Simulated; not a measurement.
The following input was run with an electronic-structure code.

```yaml
crystal:
  lattice:
    - [2.9662657919, 0.0, 0.0]
    - [-1.483132896, 2.5688615302, 0.0]
    - [0.0, 0.0, 32.0]
  atoms:
    - { symbol: Ta, position: [0.0, 0.0, 0.5] }
    - { symbol: O, position: [0.3333333333, 0.6666666667, 0.5369725375] }
    - { symbol: O, position: [0.3333333333, 0.6666666667, 0.4630274625] }
  periodic: [true, true, false]
basis:
  ecutwfc: 420
kpoints:
  mp_grid: { grid: [18, 18, 1] }
  band_path:
    path:
      - [0, 0, 0]
      - [0.5, 0, 0]
      - [0.3333333333333, 0.3333333333333, 0]
      - [0, 0, 0]
    npoints: 8
hamiltonian:
  xc: pbe
  dispersion: d3bj
scf:
  occupations: { method: gaussian, width: 0.1 }
output:
  forces: true
  stress: true
  eigenvalues: true
  write_density: true
  write_potential: true
  elf: true
  volumetric_format: npy
efield:
  axis: 3
  amplitude: -0.2
```

Command:
```bash
dft run input.yaml --threads 1 --pin off --max-ram 2560MiB --backend cpu --events-out ev --progress --plain --runs-dir out
```

All numbers below come from DFT PBE+D3(BJ), scalar-relativistic, plane waves, PAW.

From the run's log, abridged (iterations and final results):

```
SCF iter   1: F=—  HF=-11072.518479 eV  |F-HF|=—  |Δ(HF+E_count)|=         —  Δρ=6.66e-2  dr2=1.20e1  ethr=3.10e-3  p=-0.034 e·Å  V_vac-E_F(+/−)=5.80/8.44 eV  ⟨swp⟩=12.0  Hψ=5370  notcnv=0
efield: sawtooth ramp at fractional position 0.7812 (placed from the atoms, in the widest stretch of the axis that holds none; the zero of the levels goes with the place), width 0.4375; the density the first Hamiltonian is built on has a dipole p = -0.034 e·Å; `efield.dipole_correction` is off, so that where the cell repeats along the axis the dipole's images put a field D = -2.55e-2 V/Å through it; the planar-averaged density in the ramp window peaks in size at 4.9e-6 e/Å³
SCF iter   2: F=—  HF=-11069.667269 eV  |F-HF|=—  |Δ(HF+E_count)|=    2.85e0  Δρ=2.72e-2  dr2=2.18e0  ethr=3.10e-3  p=-0.029 e·Å  V_vac-E_F(+/−)=3.93/6.69 eV  ⟨swp⟩=4.9  Hψ=2291  notcnv=0  defer=7
SCF iter   3: F=—  HF=-11069.615280 eV  |F-HF|=—  |Δ(HF+E_count)|=   5.20e-2  Δρ=1.57e-2  dr2=7.05e-1  ethr=3.10e-3  p=-0.029 e·Å  V_vac-E_F(+/−)=4.80/7.57 eV  ⟨swp⟩=4.7  Hψ=2105  notcnv=0  defer=8
SCF iter   4: F=—  HF=-11069.503762 eV  |F-HF|=—  |Δ(HF+E_count)|=   1.12e-1  Δρ=3.62e-3  dr2=4.55e-2  ethr=2.82e-3  p=-0.028 e·Å  V_vac-E_F(+/−)=5.04/7.83 eV  ⟨swp⟩=3.8  Hψ=1298  notcnv=0  defer=8
SCF iter   5: F=—  HF=-11069.501941 eV  |F-HF|=—  |Δ(HF+E_count)|=   1.82e-3  Δρ=1.83e-3  dr2=4.15e-3  ethr=1.82e-4  p=-0.029 e·Å  V_vac-E_F(+/−)=5.31/8.09 eV  ⟨swp⟩=3.6  Hψ=1680  notcnv=0  defer=9
SCF iter   6: F=—  HF=-11069.505407 eV  |F-HF|=—  |Δ(HF+E_count)|=   3.47e-3  Δρ=9.60e-4  dr2=1.03e-3  ethr=1.66e-5  p=-0.028 e·Å  V_vac-E_F(+/−)=5.35/8.13 eV  ⟨swp⟩=3.6  Hψ=1414  notcnv=0  defer=9
SCF iter   7: F=—  HF=-11069.507274 eV  |F-HF|=—  |Δ(HF+E_count)|=   1.87e-3  Δρ=2.81e-4  dr2=8.34e-5  ethr=4.11e-6  p=-0.029 e·Å  V_vac-E_F(+/−)=5.37/8.15 eV  ⟨swp⟩=3.4  Hψ=1296  notcnv=0  defer=9
SCF iter   8: F=—  HF=-11069.507497 eV  |F-HF|=—  |Δ(HF+E_count)|=   2.24e-4  Δρ=6.85e-5  dr2=7.39e-6  ethr=3.34e-7  p=-0.028 e·Å  V_vac-E_F(+/−)=5.37/8.15 eV  ⟨swp⟩=3.5  Hψ=1375  notcnv=0  defer=9
SCF iter   9: F=—  HF=-11069.507508 eV  |F-HF|=—  |Δ(HF+E_count)|=   1.09e-5  Δρ=1.65e-5  dr2=4.01e-7  ethr=2.95e-8  p=-0.029 e·Å  V_vac-E_F(+/−)=5.37/8.15 eV  ⟨swp⟩=3.6  Hψ=1395  notcnv=0  defer=9
SCF iter  10: F=-11069.507510 eV  HF=-11069.507509 eV  |F-HF|=7.27e-7  |Δ(HF+E_count)|=   9.73e-7  Δρ=6.72e-6  dr2=5.84e-8  ethr=4.00e-10  p=-0.029 e·Å  V_vac-E_F(+/−)=5.37/8.15 eV  ⟨swp⟩=25.8  Hψ=8595  notcnv=0
SCF 1 converged in 10 iterations: F = -11069.507510 eV  dr2 = 5.84e-8
efield: sawtooth ramp at fractional position 0.7812 (kept from the solve that this one continues, or follows in the run), width 0.4375; the density the first Hamiltonian is built on has a dipole p = -0.029 e·Å; `efield.dipole_correction` is off, so that where the cell repeats along the axis the dipole's images put a field D = -2.12e-2 V/Å through it; the planar-averaged density in the ramp window peaks in size at 5.2e-6 e/Å³
WARN: The output density's exchange-correlation potential varies sharply where the density is thin. Do not read a vacuum level from v_tot or v_xc, or from such a field of the output density. On a cell that repeats whose density bears no net charge and no dipole along the vacuum's axis use v_es (v_loc + v_h of the components); under efield.dipole_correction with no amplitude use v_es + v_field, which holds any external_charges[].barrier, or the levels of the report's work_function block, which leave it out; under a non-zero efield.amplitude the vacuum is tilted and has no level; on a cell that repeats and bears such a dipole with no correction it is tilted too, and efield.dipole_correction wi ...
SCF converged after 10 iterations
Free energy (F): -11069.507510 eV
Harris-Foulkes:  -11069.507509 eV  (|F-HF|=7.27e-7)
Internal energy: -11069.489685 eV  (E = F + TS)
E sigma→0 (E₀):  -11069.498598 eV
Entropy (-TS):   -0.017825 eV (-5.942 meV/atom)
Fermi energy:    -6.800150 eV
Dipole field:    D = -0.021153 V/Å  (p = -0.028505 e·Å, saw-weighted)
Work function:   not extracted (applied field tilts the vacuum); planar V_es + V_field profile in the machine report
Levels:          The Fermi level and band energies are counted from a zero that moves with the ramp; work functions are not
--- Per-component energies (eV) ---
  E_band       = -644.751833
  E_kinetic    = 715.593031
  E_local      = -52553.087431  (includes V_loc(G=0)·N_el)
  E_nonlocal   = 110.158653
  E_hartree    = 25829.357859
  E_xc         = -365.668519
  E_vxc        = -391.827199  (∫ρ·V_xc dr)
  E_paw        = -8712.606190  (= ΣΔE_a)
  E_vpaw       = -184.302120  (= ΣTr[D̂ρ^β])
  E_aug_tail   = 0.005171  (compensation charges beyond the density's cutoff)
  E_efield     = -0.005701  (sawtooth field / dipole correction)
  E_vefield    = -0.005701  (∫n·V_field dr)
  E_ewald      = 23907.188110
  E_disp       = -0.424668  (pairwise vdW)
  E_smearing   = -0.017825  (= −TS)
--- Forces (eV/Å), atoms counted from 1 ---
  atom   1  Ta     0.00000000     0.00000000    -0.13276903
  atom   2  O      0.00000000     0.00000000     0.06619343
  atom   3  O      0.00000000     0.00000000     0.06657421
--- 2D stress c σ (N/m, compression-positive) ---
        0.007791       0.000000       0.000000
        0.000000       0.007791       0.000000
        0.000000       0.000000       0.000000
  P = ½ c Tr σ = 0.0078 N/m
--- Band table (eV; the first three rows and the last of 37) ---
  k-point 0: bands = ["-75.2330", "-41.9482", "-41.3565", "-41.3565", "-26.6423", "-24.5842", "-13.5162", "-11.7746", "-11.7746", "-10.4069", "-10.4069", "-9.0720", "-4.9723", "-3.3256", "-2.9587", "-2.9587", "-2.2088"]
  k-point 1: bands = ["-75.2309", "-41.9411", "-41.3906", "-41.3632", "-26.5978", "-24.6006", "-13.4535", "-11.8790", "-11.7214", "-10.4821", "-10.4568", "-9.0254", "-5.0384", "-3.2608", "-2.9426", "-2.8183", "-2.3067"]
  k-point 2: bands = ["-75.2248", "-41.9206", "-41.4878", "-41.3826", "-26.4717", "-24.6476", "-13.2813", "-12.1364", "-11.5686", "-10.6684", "-10.5959", "-8.9319", "-5.3182", "-2.8901", "-2.8411", "-2.5757", "-2.4920"]
  k-point 36: bands = ["-75.1538", "-42.1770", "-41.9707", "-41.6758", "-25.1770", "-25.1264", "-13.4404", "-12.1493", "-11.5547", "-11.3384", "-10.1522", "-9.2330", "-6.8187", "-4.0298", "-1.0636", "-0.2565", "0.1044"]
```

The run converged.

It took 13 s on 1 thread of Intel(R) Xeon(R) Platinum 8559C (Emerald Rapids), with other jobs on the host, peak memory 0.51 GiB.

Spin–orbit coupling is left out, which can shift energies with elements as heavy as these. Spin polarisation was left out, and a magnetic state may lie lower.